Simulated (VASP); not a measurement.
## CsI (distorted rocksalt): one PBEsol single-point calculation in two programs

```
Cs I
1.0
    -0.08590    3.81220    3.75470
     3.90250   -0.19130    3.86000
     3.84030    3.85540   -0.12910
Cs I
1 1
Direct
  0.00940 0.00550 0.98550
  0.44110 0.51620 0.51370
```

Datasets and cutoffs are each program's own. VASP's cell holds 16 valence electrons and the unnamed code's 26. The unnamed code's stress includes a Pulay correction; VASP's doesn't.

Cutoffs: 520 eV in VASP, 420 eV in the unnamed code. k meshes: 6×6×6 and 6×6×6.

|  | VASP | unnamed code |
| --- | --- | --- |
| gap between bands v and c on the k mesh | 3.74 eV | 3.75 eV |
| least direct gap on the k mesh | 3.74 eV | 3.75 eV |
| pressure | -0.3 GPa | -0.3 GPa |
| largest force | 0.21 eV/Å | 0.21 eV/Å |

Forces (eV/Å), VASP:

```tsv
atom	Fx	Fy	Fz
Cs	0.096	-0.077	-0.173
I	-0.096	0.077	0.173
```

unnamed code:

| atom | Fx | Fy | Fz |
| --- | --- | --- | --- |
| Cs | 0.094 | -0.076 | -0.169 |
| I | -0.094 | 0.076 | 0.169 |

Timing: the PBEsol single point behind this (2 atoms in its input) took 3.2 min on one MPI rank of Intel Xeon Platinum 8488C. The command was `mpirun -np 1 vasp_std`. The host was shared, so the time is rough.
